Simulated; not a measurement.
# MgNi5Te6: competing structures

All numbers below come from an electronic-structure code, DFT PBE, scalar-relativistic, plane waves, PAW. Settings: cutoff 420 eV, Γ-centred meshes spaced at most about 0.3 Å⁻¹, and about 0.25 Å⁻¹ or finer for metals (2π included), Gaussian smearing. No spin polarisation.

Formation energies are uncorrected and refer to the elements' standard structures at the same level.

Temperature and zero-point effects are left out. Only the structures computed here compete, so a lower one can exist. Spin–orbit coupling, which can matter for Te, is left out. A magnetic state wasn't ruled out in cells without spin, among them P-3m1. The reference form of Te is held partly by dispersion forces, which this level lacks.

Invented guesses were relaxed alike, and ends that match in structure were merged. ΔE counts from the first row. Coordination counts Te atoms around Mg and Ni (those within 1.25 times the shortest such distance or 1.15 times the sum of covalent radii, 1.27 where that leaves under three). The ends were matched against large subsets of the Crystallography Open Database and the Materials Project, so a missing match doesn't prove that a structure is unreported.

```json
{"#": "1", "reached from": "Mg and Ni ordered on nickel arsenide sites", "type and space group": "P-3m1 (No. 164)", "atoms": "12", "Å³/atom": "19.8", "coordination": "Mg 6, Ni 6", "ΔE (meV/atom)": "0", "gap on mesh (eV)": "0.00", "in databases": "no match"}
{"#": "2", "reached from": "Mg and Ni ordered on nickel arsenide sites", "type and space group": "P-31m (No. 162)", "atoms": "12", "Å³/atom": "19.8", "coordination": "Mg 6, Ni 6", "ΔE (meV/atom)": "40", "gap on mesh (eV)": "0.00", "in databases": "no match"}
{"#": "3", "reached from": "Mg and Ni ordered on zinc blende sites", "type and space group": "P-4m2 (No. 115)", "atoms": "12", "Å³/atom": "25.0", "coordination": "Mg 4, Ni 4", "ΔE (meV/atom)": "86", "gap on mesh (eV)": "0.00", "in databases": "no match"}
```

The lowest: Space group P-3m1 (No. 164), trigonal, a = 4.071 Å, c = 16.589 Å. Mg is surrounded by 6 Te at 2.94 Å and 2 Ni at 3.00 Å; Ni on a site of symmetry 3m has 2 Ni at 2.62–2.68 Å and 6 Te at 2.67–2.69 Å; Ni on a second site of symmetry 3m is surrounded by 6 Te at 2.65–2.74 Å, 1 Ni at 2.68 Å and 1 Mg at 3.00 Å; around Ni on a site of symmetry -3m lie 2 Ni at 2.62 Å and 6 Te at 2.70 Å; Te on its first site is surrounded by 3 Ni at 2.65 Å and 3 Mg at 2.94 Å; 2 more sites not described. Its energy over the elements is −0.23 eV/atom. A negative formation energy is needed for stability but isn't enough: competing phases decide. An observed structure of this formula, if there is one, may be missing.

```yaml
crystal:
  lattice:
    - [4.07088, 0.00000, 0.00000]
    - [-2.03544, 3.52549, 0.00000]
    - [0.00000, 0.00000, 16.58937]
  atoms:
    - { symbol: Mg, position: [0.00000, 0.00000, 0.00000] }
    - { symbol: Ni, position: [0.00000, 0.00000, 0.34190] }
    - { symbol: Ni, position: [0.00000, 0.00000, 0.65810] }
    - { symbol: Ni, position: [0.00000, 0.00000, 0.18064] }
    - { symbol: Ni, position: [0.00000, 0.00000, 0.50000] }
    - { symbol: Ni, position: [0.00000, 0.00000, 0.81936] }
    - { symbol: Te, position: [0.33333, 0.66667, 0.10680] }
    - { symbol: Te, position: [0.33333, 0.66667, 0.42019] }
    - { symbol: Te, position: [0.33333, 0.66667, 0.73478] }
    - { symbol: Te, position: [0.66667, 0.33333, 0.26522] }
    - { symbol: Te, position: [0.66667, 0.33333, 0.57981] }
    - { symbol: Te, position: [0.66667, 0.33333, 0.89321] }
```

The second: Space group P-31m (No. 162), trigonal, a = 7.107 Å, c = 5.434 Å. Mg has 2 Ni at 2.72 Å and 6 Te at 2.84 Å; around Ni on a site of symmetry 32 lie 6 Te at 2.67 Å and 2 Ni at 2.72 Å; around Ni on a site of symmetry -3m lie 2 Mg at 2.72 Å and 6 Te at 2.79 Å; Te has 5 Ni at 2.67–2.79 Å and 1 Mg at 2.84 Å; 1 more site not described. Counting Te atoms around Mg and Ni, the first and the second both have Mg 6, Ni 6. Shaken at random and relaxed again, row 1 came back. Cells without such a test can be saddle points.

```yaml
crystal:
  lattice:
    - [7.10705, 0.00000, 0.00000]
    - [-3.55353, 6.15489, 0.00000]
    - [0.00000, 0.00000, 5.43418]
  atoms:
    - { symbol: Mg, position: [0.00000, 0.00000, 0.00000] }
    - { symbol: Ni, position: [0.33333, 0.66667, 0.50000] }
    - { symbol: Ni, position: [0.00000, 0.00000, 0.50000] }
    - { symbol: Ni, position: [0.66667, 0.33333, 0.50000] }
    - { symbol: Ni, position: [0.33333, 0.66667, 0.00000] }
    - { symbol: Ni, position: [0.66667, 0.33333, 0.00000] }
    - { symbol: Te, position: [0.34650, 0.00000, 0.25894] }
    - { symbol: Te, position: [0.00000, 0.34650, 0.25894] }
    - { symbol: Te, position: [0.65350, 0.65350, 0.25894] }
    - { symbol: Te, position: [0.65350, 0.00000, 0.74106] }
    - { symbol: Te, position: [0.34650, 0.34650, 0.74106] }
    - { symbol: Te, position: [0.00000, 0.65350, 0.74106] }
```

Some candidate types were left out of the draw beforehand, so a known form may be missing.
